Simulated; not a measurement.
MgTe in the rocksalt structure, relaxed with r2SCAN, was run in a PAW code under altered settings. All numbers are computed, without spin polarisation but where a row says otherwise.

```yaml
crystal:
  lattice:
    - [0.00000, 2.97540, 2.97540]
    - [2.97540, 0.00000, 2.97540]
    - [2.97540, 2.97540, 0.00000]
  atoms:
    - { symbol: Mg, position: [0.00000, 0.00000, 0.00000] }
    - { symbol: Te, position: [0.50000, 0.50000, 0.50000] }
```

The base run's other keys:
```yaml
kpoints:
  mp_grid: { grid: [6, 6, 6] }
hamiltonian:
  xc: r2scan
scf:
  occupations: { method: fixed }
  n_extra_bands: 4
```

It takes 6 iterations with 1363 plane waves at 500 eV and 16 k points, and leaves a mean stress of 0.00 GPa. The gap over this mesh is 0.994 eV. It ran on 4 threads of Arm Neoverse N1, with other jobs on the host.

Outcomes, with energy and stress as changes against the base:
```
                                                       setting            outcome  ΔF (meV/atom)  Δ mean stress (GPa)  gap on the mesh (eV)  iterations  wall time
                              scf.occupations: fermi_dirac 0.2          converged           -1.2                +0.02                 0.998           6      1.7 s
scf.occupations: cold 0.5 (narrowed to 0.14 eV by the program)          converged            0.0                 0.00                 0.994          11      2.5 s
                                crystal.symmetry.detect: false          converged            0.0                 0.00                 0.994           6       11 s
                      scf.occupations: methfessel_paxton 0.001          converged            0.0                 0.00                 0.994           6      1.8 s
                                            basis.ecutwfc: 500          converged            0.0                 0.00                 0.994           6      1.7 s
                                            basis.ecutwfc: 900          converged           -1.4                -0.01                 0.994           6      3.1 s
                                              basis.xc_grid: 3          converged            0.0                 0.00                 0.994           6      1.5 s
                               kpoints.mp_grid.grid: [8, 8, 1]  converged, warned           +953                +7.42                 0.847           6      2.1 s
                               kpoints.mp_grid.grid: [2, 2, 2]          converged           +817                +5.61                 0.749           6      1.1 s
                                 scf.occupations: gaussian 0.5          converged           -0.7                +0.01                 0.997           6      1.6 s
                                   scf.occupations: cold 0.001          converged            0.0                 0.00                 0.994           6      1.7 s
                              scf.occupations: fermi_dirac 0.5          converged            -36                +0.39                 1.030           7      1.8 s
                                                 accuracy: low          converged            0.0                 0.00                 0.994           6      1.6 s
                            scf.convergence.dr2_threshold: 0.0            refused              –                    –                     –           –     0.03 s
```
A dash marks a value that wasn't obtained or can't be compared. Stress is positive in compression. Its mean hides that meshes of lower symmetry stress the axes unequally. The base took 2 s.

- scf.occupations: fermi_dirac 0.2. The free energy moves by -1.2 meV an atom, the mean stress by +0.02 GPa and the gap on the mesh by +0.004 eV (to 0.998). The term −TS is -4.9 meV an atom. The width begins to be felt.
- kpoints.mp_grid.grid: [8, 8, 1]. The free energy moves by +953 meV an atom, the mean stress by +7.42 GPa and the gap on the mesh by -0.147 eV (to 0.847). The mesh breaks the crystal's symmetry, so the stress, and any force that symmetry no longer fixes, lose it too. The mesh is too coarse. Warned: symmetry narrowed by mesh.
- kpoints.mp_grid.grid: [2, 2, 2]. The free energy moves by +817 meV an atom, the mean stress by +5.61 GPa and the gap on the mesh by -0.245 eV (to 0.749). The mesh is too coarse.
- scf.occupations: fermi_dirac 0.5. The free energy moves by -36 meV an atom, the mean stress by +0.39 GPa and the gap on the mesh by +0.036 eV (to 1.030). The term −TS is -124 meV an atom. A width of 0.5 eV moves electrons across a gap of 0.99 eV: this is no longer the ground state.
- scf.convergence.dr2_threshold: 0.0. It is rejected at once. Error: invalid value for `scf.convergence.dr2_threshold`: must be finite and > 0; got 0 eV

Within 1 meV an atom, 0.1 GPa and 0.005 eV of the base stay: scf.occupations: cold 0.5; crystal.symmetry.detect: false; scf.occupations: methfessel_paxton 0.001; basis.ecutwfc: 500; basis.xc_grid: 3; scf.occupations: gaussian 0.5; scf.occupations: cold 0.001; accuracy: low.

Spin-orbit coupling is left out, which matters wherever the heavy atoms make up the band edges.
